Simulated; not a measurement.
Rocksalt SnSe, relaxed with r2SCAN, was run in a PAW code under altered settings. All numbers are computed, without spin polarisation but where a row says otherwise.

```yaml
crystal:
  lattice:
    - [0.00000, 3.00211, 3.00211]
    - [3.00211, 0.00000, 3.00211]
    - [3.00211, 3.00211, 0.00000]
  atoms:
    - { symbol: Sn, position: [0.00000, 0.00000, 0.00000] }
    - { symbol: Se, position: [0.50000, 0.50000, 0.50000] }
```

The base run's other keys:
```yaml
kpoints:
  mp_grid: { grid: [6, 6, 6] }
hamiltonian:
  xc: pbesol
scf:
  occupations: { method: fixed }
  n_extra_bands: 4
```

It takes 6 iterations with 1067 plane waves at 420 eV and 16 k points, and leaves a mean stress of -1.89 GPa. The gap over this mesh is 0.678 eV.

Outcomes, with energy and stress as changes against the base:

| setting | outcome | ΔF (meV/atom) | Δ mean stress (GPa) | gap on the mesh (eV) | iterations |
| --- | --- | --- | --- | --- | --- |
| magnetization.initial_magnetization: 6.0 | refused | – | – | – | – |
| basis.ecutwfc: 250 | converged, warned | +435 | -0.08 | 0.634 | 7 |
| scf.mixing.preconditioner: kerker | converged | 0.0 | 0.00 | 0.678 | 7 |
| scf.max_iter: 5 | not converged | – | – | – | 5 |
| scf.max_iter: 2 | not converged | – | – | – | 2 |
| basis.ecutwfc: -100 | refused | – | – | – | – |
| scf.mixing.beta: 0.005 | converged | 0.0 | 0.00 | 0.678 | 9 |
| scf.occupations: methfessel_paxton 0.05 | converged | 0.0 | 0.00 | 0.678 | 6 |
| scf.n_bands: 12 | refused | – | – | – | – |
| hamiltonian.xc: r2scan (cutoff then 500 eV) | converged | – | +1.86 | 0.490 | 6 |

A dash marks a value that wasn't obtained or can't be compared. Stress is positive in compression.

- magnetization.initial_magnetization: 6.0. The program doesn't start. Error: inconsistent input (scf.occupations.method, magnetization): a σ = 0 step fill (method: fixed, or a smearing width below the step floor) with no hard lock on the total moment puts the same N_el/2 bands in each spin channel, which gives a total moment of zero, but the starting moments sum to +6.0000 μB […]
- basis.ecutwfc: 250. 531 plane waves in place of 1067. The free energy moves by +435 meV an atom, the mean stress by -0.08 GPa and the gap on the mesh by -0.044 eV (to 0.634). The basis is too small: these are errors of the cutoff. Warned: cutoff below recommended.
- scf.max_iter: 5. No converged result was reached. It stopped after 5 iterations; the base needs 6. Nothing that it printed is a property of the solid. Error: did not converge after 5 iterations: dr2 = 1.69e-7 (threshold 1.00e-7), under the density mixer `msr1`, which `scf.mixing.algorithm: auto` chose by the deck's other keys (type `scf.mixing.algorithm: msr1` to keep it) […]
- scf.max_iter: 2. The run did not converge. It stopped after 2 iterations; the base needs 6. Nothing that it printed is a property of the solid. Error: did not converge after 2 iterations: dr2 = 7.66e-4 (threshold 1.00e-7), under the density mixer `msr1`, which `scf.mixing.algorithm: auto` chose by the deck's other keys (type `scf.mixing.algorithm: msr1` to keep it) […]
- basis.ecutwfc: -100. It is rejected at once. Error: invalid value for `basis.ecutwfc`: must be finite and > 0; got -100 eV
- scf.n_bands: 12. It is rejected at once. Error: YAML parse error: line 16 column 3: unknown field `n_bands`, expected one of max_iter, algorithm, n_extra_bands, self_checks, convergence, lower_state_search, omitted_lower_state_checks, lower_solution_reach, mixing, occupations, eigensolver, initial_density, exx
- hamiltonian.xc: r2scan. The cutoff follows the functional, from 420 to 500 eV. The mean stress moves by +1.86 GPa and the gap on the mesh by -0.188 eV (to 0.490). It's another functional on the same cell, so totals aren't comparable.

Within 1 meV an atom, 0.1 GPa and 0.005 eV of the base stay: scf.mixing.preconditioner: kerker; scf.mixing.beta: 0.005; scf.occupations: methfessel_paxton 0.05.

Spin-orbit coupling is left out, which matters wherever the heavy atoms make up the band edges.
